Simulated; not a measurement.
## Charge transition levels of F started in the widest void in α-quartz SiO2

Supercell of 73 atoms (a = 9.902 Å, b = 9.902 Å, c = 10.886 Å, α = 90.00°, β = 90.00°, γ = 120.00°), the single k point (¼, ¼, ¼) without its symmetry partners, the program with PAW and plane waves, without spin–orbit coupling. Each charge state was relaxed with PBEsol; other functionals are single points on PBEsol atoms; where several starts ran, each row takes the lowest. The valence top and gap of the host come from its small cell on a dense mesh, with the band extrema sought between the mesh points, lined up by the mean potential. Energies hold the monopole and alignment terms (assumed dielectric constant 4.5) and put the Fermi level at the host's valence top.

PBEsol (host gap 5.72 eV):

```tsv
charge	energy less that of q = 0 (eV)	moment (μB)	nearest atoms to the placed atom or the middle of the vacant sites (Å)
0	0.000	1.0	O 2.04, Si 2.40, O 2.46, O 2.53
−1	0.678	0 (no spin)	Si 1.72, O 2.31, O 2.33, O 2.43
```

(1) Where do the PBEsol transition levels lie? A level (q/q′) is [E(q′) − E(q)]/(q − q′).

HSE06 (host gap 7.67 eV):

```csv
charge,energy less that of q = 0 (eV),moment (μB),nearest atoms to the placed atom or the middle of the vacant sites (Å)
0,0.000,1.0,"O 2.04, Si 2.40, O 2.46, O 2.53"
−1,1.679,0 (no spin),"Si 1.72, O 2.31, O 2.33, O 2.43"
```

(2) Where do the HSE06 transition levels lie? A level (q/q′) is [E(q′) − E(q)]/(q − q′).

(3) By HSE06 the formation energies against the elements at the valence top are 1.33 eV (q = 0), 3.01 eV (q = −1). Which of these states is stable with the Fermi level 3.83 eV above the valence top?

Each state relaxed from few starts and may have missed a lower structure; the structure can change with the charge, also beyond the atoms listed.

Results:

(1) Among the charges computed, from the valence top: (0/−1) at 0.68 eV.

(2) Among the charges computed, from the valence top: (0/−1) at 1.68 eV.

(3) E(q) + q·E_F gives 1.33 eV (q = 0), -0.82 eV (q = −1), so q = −1 (charges beyond the list could lie lower).

Interstitial fluorine acts as a deep acceptor with its (0/−1) level low in the gap in both functionals, so of the two charges computed the negative one is favoured over most of the gap. The driving force is probably both electronic and structural. Neutral fluorine lacks one electron of a filled 2p shell and sits 2.04 Å from oxygen, too far for an ordinary O–F bond. This suggests a weak interaction with an oxygen lone pair, with the unpaired electron shared between the two. Once an electron is captured, fluorine moves to 1.72 Å from silicon, as expected of a fluoride donor attacking a Lewis-acidic centre. That contact is still longer than a normal Si–F bond, plausibly because the silicon's valences are already taken up by the network. The higher HSE06 level may largely reflect a lower valence top. The negative formation energy at a Fermi level of 3.83 eV is relative to elemental fluorine, and doesn't show that incorporation is favoured over forming silicon tetrafluoride.

Wall time of the runs, where recorded: PBEsol single point (5 runs, 2 to 72 atoms), 2.1 to 27 s each on 7 to 8 threads, plus one NVIDIA GB300 GPU for 3 of the runs; HSE06 single point (7 runs, 2 to 73 atoms), 3.9 s to 23 min each on 2 to 8 threads, plus one NVIDIA GB300 GPU for 2 of the runs; PBEsol relaxation (2 runs, 73 atoms), 3.1 to 8.1 min each on 7 threads. They ran on 2 to 8 threads of Arm Neoverse V2 (where recorded), plus one NVIDIA GB300 GPU for 5 of the runs. This isn't a like-for-like benchmark. Some machines were shared, and the program was a development build.
